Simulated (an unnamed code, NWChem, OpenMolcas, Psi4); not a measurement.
## A small benchmark: dipole moment

10 molecules with oxygen; the dipole moment in D, computed less measured. Shapes, held fixed at every level: PBE0-D4/def2-TZVP. No vibrational averaging. Dipoles are compared by magnitude; molecules under 1 D, whose direction can flip, are left out. Programs: unnamed code, NWChem 7.3.0, OpenMolcas 26.06, Psi4 1.11. A level may come from different programs for different species; with the same settings they agree closely. Measured values: NIST CCCBDB.

Levels: A = r2SCAN-D4/def2-TZVPP; B = B3LYP/6-31G* (spherical functions); C = B3LYP-D4/def2-TZVPP.

| molecule | measured | A | B | C |
| --- | --- | --- | --- | --- |
| HOF (hypofluorous acid) | 2.23 | -0.30 | -0.26 | -0.27 |
| NOF (nitrosyl fluoride) | 1.81 | -0.48 | -0.70 | -0.42 |
| H2O (water) | 1.85 | +0.08 | +0.22 | +0.09 |
| SO2 (sulfur dioxide) | 1.63 | -0.05 | +0.08 | +0.10 |
| H2CO (formaldehyde) | 2.33 | -0.10 | -0.19 | -0.02 |
| C2H2O (ethenone) | 1.42 | -0.01 | -0.02 | +0.03 |
| SCl2O2 (sulfuryl chloride) | 1.81 | -0.13 | -0.33 | +0.05 |
| C2H3ClO (acetyl chloride) | 2.72 | +0.08 | +0.05 | +0.06 |
| C3H4O (cyclopropanone) | 2.67 | +0.22 | +0.05 | +0.27 |
| C3H6O (acetone) | 2.88 | +0.09 | -0.09 | +0.11 |

**Question.** Sum up the errors.

**Answer.** 
```csv
level,kind,mean error,mean absolute error,worst case
r2SCAN-D4/def2-TZVPP,meta-GGA,-0.060,0.154,NOF
B3LYP/6-31G* (spherical functions),global hybrid,-0.119,0.199,NOF
B3LYP-D4/def2-TZVPP,global hybrid,0.000,0.142,NOF
```

On this set B3LYP-D4/def2-TZVPP has the smallest mean absolute error and B3LYP/6-31G* (spherical functions) the largest. B3LYP-D4/def2-TZVPP is too high in 7 of 10. All levels miss HOF on one side, which points to its shape or to the tabulated value. All levels miss NOF on one side, which points to its shape or to the tabulated value. The levels differ in basis as well as in method. The tabulated values of HOF, NOF are in doubt (older tables, estimates, or at odds with other calculations) and kept here. Over the 8 molecules whose values aren't doubted the mean absolute errors are A 0.095; B 0.129; C 0.091. The smallest two are near a tie. The set is small.

The two B3LYP columns isolate the basis set, since a dispersion correction of the D4 type leaves the density, and hence the dipole, unchanged. The smaller basis lowers the dipole in every molecule except HOF and water. In the carbonyl compounds it probably gives the density too little freedom to shift towards oxygen. In water it errs the other way, +0.22 against +0.09 D, as expected without polarization functions on hydrogen and with a poorly described lone-pair region. Sulfuryl chloride moves most, from -0.33 to +0.05 D. Its S–O and S–Cl bonds are strongly polar and partly oppose each other, and sulfur needs flexible d functions to describe them.

The zero mean error of B3LYP in the larger basis is a cancellation: the large negative errors of HOF and NOF offset a mostly positive remainder, so it doesn't show an unbiased method. Likewise, the small-basis result for cyclopropanone, only +0.05 D off, probably reflects compensating errors rather than a better density.

Time and hardware: timed runs on various AMD EPYC, Arm Neoverse and Intel Xeon processors (where recorded). Of these: B3LYP-D4/def2-TZVPP single point in the unnamed code (10 runs, 3 to 10 atoms), 0.25 to 4.8 s each on 2 to 4 threads; r2SCAN-D4/def2-TZVPP single point in the unnamed code (10 runs, 3 to 10 atoms), 0.45 to 6 s each on 2 to 4 threads; PBE0-D4/def2-TZVP vibrational analysis in the unnamed code (10 runs, 3 to 10 atoms), 0.8 s to 2.3 min each on 2 to 4 threads. Some hosts were shared, and the unnamed code was a development build.
